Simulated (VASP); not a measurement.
# MgH₂, molecular dynamics at constant energy: which settings are enough?

MgH₂, Pnma (no. 62), 24 atoms in the cell. PBE, molecular dynamics; PAW potentials Mg, H (PBE set). VASP 6.6.1.

Wanted: spread of the conserved energy within 0.5 meV/atom.

Ensemble: NVE; Starting temperature (K): 600; Hydrogen mass (amu): natural.

POSCAR:
```
MgH2
1.0
    5.3007680000      0.0000000000      0.0000000000
    0.0000000000      6.2266580000      0.0000000000
    0.0000000000      0.0000000000      5.9967950000
Mg H
8 16
Direct
    0.7515160000      0.3750000000      0.8967410000
    0.7515160000      0.8750000000      0.8967410000
    0.2484840000      0.1250000000      0.1032590000
    0.2484840000      0.6250000000      0.1032590000
    0.2515160000      0.3750000000      0.6032590000
    0.2515160000      0.8750000000      0.6032590000
    0.7484840000      0.1250000000      0.3967410000
    0.7484840000      0.6250000000      0.3967410000
    0.8608970000      0.1250000000      0.0746560000
    0.8608970000      0.6250000000      0.0746560000
    0.1391030000      0.3750000000      0.9253440000
    0.1391030000      0.8750000000      0.9253440000
    0.3608970000      0.1250000000      0.4253440000
    0.3608970000      0.6250000000      0.4253440000
    0.6391030000      0.3750000000      0.5746560000
    0.6391030000      0.8750000000      0.5746560000
    0.0226060000      0.3750000000      0.3330880000
    0.0226060000      0.8750000000      0.3330880000
    0.9773940000      0.1250000000      0.6669120000
    0.9773940000      0.6250000000      0.6669120000
    0.5226060000      0.3750000000      0.1669120000
    0.5226060000      0.8750000000      0.1669120000
    0.4773940000      0.1250000000      0.8330880000
    0.4773940000      0.6250000000      0.8330880000
```

## Time step (fs)

| Time step (fs) | Spread of the conserved energy (meV/atom) |
|---|---|
| 3 | 4.69 |
| 2 | 2.05 |
| 1.5 | 1.15 |
| 1 | 0.50 |
| 0.75 | 0.28 |
| 0.5 | 0.12 |
| 0.25 (reference) | 0.03 |

Chosen: 0.75, the loosest value from which every tighter one stays within the tolerance.

## All choices together

| Input | Spread of the conserved energy (meV/atom) | Time (s) |
|---|---|---|
| chosen settings | 0.28 | 98 |
| reference settings throughout | 0.03 | 280 |

The tolerance is met.

## The input

INCAR:
```
GGA      = PE             # functional
PREC     = Normal         # precision mode
ENCUT    = 250            # plane-wave cutoff, eV
EDIFF    = 1E-6           # SCF threshold, eV
NELMIN   = 4            
NELM     = 60             # most SCF steps
ALGO     = Normal         # electronic algorithm
LREAL    = Auto         
LASPH    = True           # aspherical terms in the spheres
ISMEAR   = 0              # smearing method
SIGMA    = 0.05           # smearing width, eV
ISYM     = 0            
LWAVE    = False          # write WAVECAR
LCHARG   = False          # write CHGCAR
IBRION   = 0              # ionic algorithm
NSW      = 53             # ionic steps
POTIM    = 0.75           # step
TEBEG    = 600          
MDALGO   = 1            
ANDERSEN_PROB= 0.0          
ISIF     = 2              # what is computed and relaxed
RANDOM_SEED= 183774 0 0   
KPAR     = 4             
```

KPOINTS:
```
k-points
0
Monkhorst-Pack
  2 2 2
```

Commands:
```
cat potpaw_PBE.64/Mg/POTCAR potpaw_PBE.64/H/POTCAR > POTCAR
mpirun -np 4 vasp_std > vasp.out
```

Limits: 40 fs of 24 atoms are too short for converged averages; so short a run can't show a slow drift of the energy; the cell is only 5.3 Å across, so each atom moves in step with near copies of itself.

The chosen input took VASP 6.6.1 98 s on 4 cores (Intel Xeon 6975P-C (Granite Rapids)), a shared host.

## An input that fails: time step far too long

It runs to its end, but against the unchanged starting input it is off by 14.31 meV/atom in the spread of the conserved energy.

Changes against the starting input:
```
- NSW = 80
- POTIM = 0.5
+ NSW = 20
+ POTIM = 5
```
